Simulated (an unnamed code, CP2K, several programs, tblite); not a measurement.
Energy against volume for Al2SbP as one 4-atom ordering (P3m1) on the wurtzite lattice, at fixed shape and fractional coordinates, computed by several methods (PBE and r2SCAN, where shown, with plane waves in the unnamed code); the cell shown is that of r2SCAN. With free coordinates or axes held, a curve is too stiff, and on another method's shape its minimum isn't the method's own volume. The symmetry is P3m1 (No. 156, trigonal); conventional cell a = 4.104 Å, c = 6.784 Å, 24.74 Å³ an atom. P is surrounded by 4 Al at 2.38–2.47 Å; Sb is surrounded by 4 Al at 2.59–2.66 Å; Al is surrounded by 1 P at 2.38 Å and 3 Sb at 2.59 Å; Al is surrounded by 3 P at 2.47 Å and 1 Sb at 2.66 Å. Note: simulated data, non-magnetic, for a generated structure that need not be the stable one. Energies count from each curve's lowest point; fits are third-order Birch-Murnaghan.

```cif
data_structure
_symmetry_space_group_name_H-M 'P3m1'
_symmetry_Int_Tables_number 156
_cell_length_a 4.1041
_cell_length_b 4.1041
_cell_length_c 6.7836
_cell_angle_alpha 90.000
_cell_angle_beta 90.000
_cell_angle_gamma 120.000
_cell_volume 98.95
loop_
_atom_site_label
_atom_site_type_symbol
_atom_site_symmetry_multiplicity
_atom_site_Wyckoff_symbol
_atom_site_fract_x
_atom_site_fract_y
_atom_site_fract_z
_atom_site_occupancy
P1 P 1 c 0.66667 0.33333 0.00153 1
Sb1 Sb 1 b 0.33333 0.66667 0.49557 1
Al1 Al 1 c 0.66667 0.33333 0.65020 1
Al2 Al 1 b 0.33333 0.66667 0.10271 1
```

Problem. PBE/DZVP (CP2K), on the shape of the cell shown, gives
```
V (Å³/atom)  E (meV/atom)
     21.769        124.75
     23.253         35.85
     24.737          0.00
     26.222          3.06
     27.706         34.14
```
What equilibrium volume and bulk modulus follow?

Solution. V₀ = 25.33 Å³ an atom and B₀ = 62 GPa.

Problem. PBE, on the shape of its own relaxed cell, gives
```tsv
V (Å³/atom)	E (meV/atom)
23.679	20.26
24.435	4.86
25.190	0.00
25.946	4.12
26.702	15.87
```
What equilibrium volume and bulk modulus follow?

Solution. V₀ = 25.20 Å³ an atom and B₀ = 63 GPa.

Problem. PBE/SZV (CP2K), on the shape of the cell shown, gives
```tsv
V (Å³/atom)	E (meV/atom)
21.769	195.21
23.253	74.84
24.737	14.95
26.222	0.00
27.706	18.47
```
What equilibrium volume and bulk modulus follow?

Solution. V₀ = 26.07 Å³ an atom and B₀ = 65 GPa.

light PBE (260 eV and a coarse mesh), on the shape of the cell shown:
```
V (Å³/atom)  E (meV/atom)
     22.758         52.12
     23.748         14.28
     24.737          0.86
     25.727          0.00
     26.716         11.73
     27.706         36.30
```
The points scatter about the fit by more than 0.3 meV an atom, since at so low a cutoff the number of plane waves jumps with the volume, so no fit is quoted.

GFN1-xTB (tblite), on the shape of the cell shown, as a cluster of 72 atoms at the zone centre:

| V (Å³/atom) | E (meV/atom) |
| --- | --- |
| 21.769 | 51.22 |
| 23.253 | 0.98 |
| 24.737 | 0.00 |
| 26.222 | 32.19 |
| 27.706 | 86.87 |

This method gives a far smaller gap than DFT in a full basis, or none.
V₀ = 24.01 Å³ an atom and B₀ = 70 GPa.

No spin-orbit coupling is included; it can move band edges with weight on the heavy atoms by tenths of an eV.

Wall times, where recorded: PBE single point in the unnamed code (11 runs, 4 atoms), 0.77 to 2.3 s each on 2 threads. They ran on Arm Neoverse V2. The hosts were shared, so the times are rough. The unnamed code was a development build.
